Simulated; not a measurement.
## YReS: convergence with k mesh

YReS:

```
Y Re S
1.0
     3.88917    0.00000    0.00000
     0.00000    3.88917    0.00000
     0.00000    0.00000    3.96914
Y Re S
1 1 1
Direct
  0.01924 0.00502 0.01933
  0.49929 0.50283 0.50332
  0.49589 0.50827 0.01265
```

The cell was built by a generator and needn't be a form met in nature.

The cell isn't the ideal one: atoms moved at random, drawn with an rms of 0.05 Å.

| Quantity | Value |
| --- | --- |
| Program | unnamed code |
| Task | convergence study |
| Functional | LDA |
| Potentials or basis | built-in PAW |
| Cutoff | 420 eV (not typed: the program's choice for these potentials) |
| k mesh | 2 × 2 × 2 |
| Occupations | fermi-dirac, width 0.05 eV |
| Spin | no spin polarisation |

These are the settings of the first run; the series varies k mesh, with any setting tied to it.

Hardware: 2 threads of Arm Neoverse V1, on a shared host.

```tsv
k mesh	energy less the tightest run, at zero smearing (meV/atom)	pressure (GPa)	largest force (eV/Å)	SCF cycles	CPU time (s)	peak memory (GiB)
2 × 2 × 2	133.42	16.67	3.427	8	1.2	0.29
3 × 3 × 3	115.30	17.77	3.040	6	2.1	0.31
4 × 4 × 4	71.04	17.85	3.267	8	4.3	0.35
5 × 5 × 5	-26.50	17.02	3.232	7	7.4	0.38
6 × 6 × 6	-14.83	16.56	3.169	7	13	0.42
8 × 8 × 8	-4.47	16.98	3.223	8	34	0.56
9 × 9 × 9	-17.55	16.80	3.197	7	40	0.67
11 × 11 × 11	0.00	16.95	3.198	7	77	0.96
```

Against the tightest run, the largest force stays within 0.005 eV/Å from 9 × 9 × 9 on. Not settled before the last step: the energy (to 1 meV/atom), the pressure (to 0.1 GPa). Meshes of other sizes hit other points, so gaps and Fermi surfaces needn't settle smoothly. The tightest run that finished is the yardstick and may itself not be fully converged.

Caveat, for the tightest run too: the PAW data sets come from PBE, with cores solved anew for the run's functional, which leaves a small shift of forces and pressure. The run has no spin-orbit coupling, so splittings on Re are missing.
